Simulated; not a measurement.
# Bi: pressure and energy change per atom against volume scale

All results are calculated. Plane-wave DFT, scalar-relativistic PAW made under PBE with cores redone for the functional, no dispersion; the given relaxed cell is scaled uniformly, energy at zero smearing counts from the unscaled cell, pressure at the given Fermi-Dirac smearing is positive in compression.

The cell before it is scaled or strained (space group Pm-3m, No. 221):
```
Bi
1.0
      3.3006     0.0000     0.0000
      0.0000     3.3006     0.0000
      0.0000     0.0000     3.3006
Bi
1
Direct
  0.00000 0.00000 0.00000
```

Settings of every row: spin polarised no; functional revPBE; wave cutoff 420 eV; smearing width 0.1 eV; k mesh 11x11x11.

Atom starting moment: 0 on all atoms.

Limits: no spin-orbit coupling, which can matter with elements this heavy; the cell comes from a prototype or a list of computed structures and needn't be the stable phase.

| row | volume scale | V (Å³/atom) | pressure (GPa) | energy change per atom (meV) |
| --- | --- | --- | --- | --- |
| 1 | 0.88 | 31.642 | 7.51 | 88.73 |
| 2 | 0.92 | 33.08 | 4.43 | 36.17 |
| 3 | 0.96 | 34.518 | ? | ? |
| 4 | 1.04 | 37.395 | -1.5 | 7.25 |
| 5 | 1.08 | 38.833 | -2.72 | 26.87 |
| 6 | 1.12 | 40.271 | -3.69 | 56.3 |

Question: what pressure and energy change per atom should row 3 give?

Worked fit of pressure. Take u = (V_r/V)^(2/3) − 1 with V_r = 37.395 Å³ an atom, which is twice the finite (Eulerian) strain; such expansions in the strain, on which the Birch-Murnaghan equation of state is built, carry the rest volume and the bulk modulus. The shown rows have u = 0.11781, 0.08517, 0, -0.02484, -0.0482. Least squares give pressure = −1.516 + 53.924 × u + 191.14 × u² GPa; a straight line predicts inner rows, each left out in turn, worse (root mean square 0.55 against 0.046 GPa). The rows lie off it by 0.02, -0.03, 0.02, 0.02, -0.02. The pressure vanishes at u = 0.0258, or V = 36 Å³ an atom, and there the bulk modulus at fixed shape and fractions is B = −V dP/dV = (2/3)(1 + u) dP/du = 43.6 GPa. The withheld row has u = 0.05482, so the fit gives −1.516 + 53.924 × (0.05482) + 191.14 × (0.05482)² = 2.01 GPa.

The calculation gave 1.98 GPa. The fit lies 0.03 GPa (1.5 % of the value, 0.27 % of the column's range) above it; its largest miss of a shown row is 0.03 GPa.

Worked fit of energy change per atom. Take u = (V_r/V)^(2/3) − 1 with V_r = 37.395 Å³ an atom, which is twice the finite (Eulerian) strain; such expansions in the strain, on which the Birch-Murnaghan equation of state is built, carry the rest volume and the bulk modulus. The shown rows have u = 0.11781, 0.08517, 0, -0.02484, -0.0482. Least squares give energy change per atom = 6.9 − 532.509 × u + 10385.42 × u² meV; a straight line predicts inner rows, each left out in turn, worse (root mean square 29 against 0.98 meV). The rows lie off it by 0.42, -0.71, 0.35, 0.33, -0.39 (root mean square 0.46 meV). The withheld row has u = 0.05482, so the fit gives 6.9 − 532.509 × (0.05482) + 10385.42 × (0.05482)² = 8.92 meV.

The calculation gave 8.29 meV. The fit lies 0.63 meV (7.6 % of the value, 0.77 % of the column's range) above it; its largest miss of a shown row is 0.71 meV.

Cost: 7 timed runs behind this (revPBE equation of state) took 0.47 to 0.6 s of wall time each (median 0.5 s), on 2 threads (processor not recorded). The program was a development build.
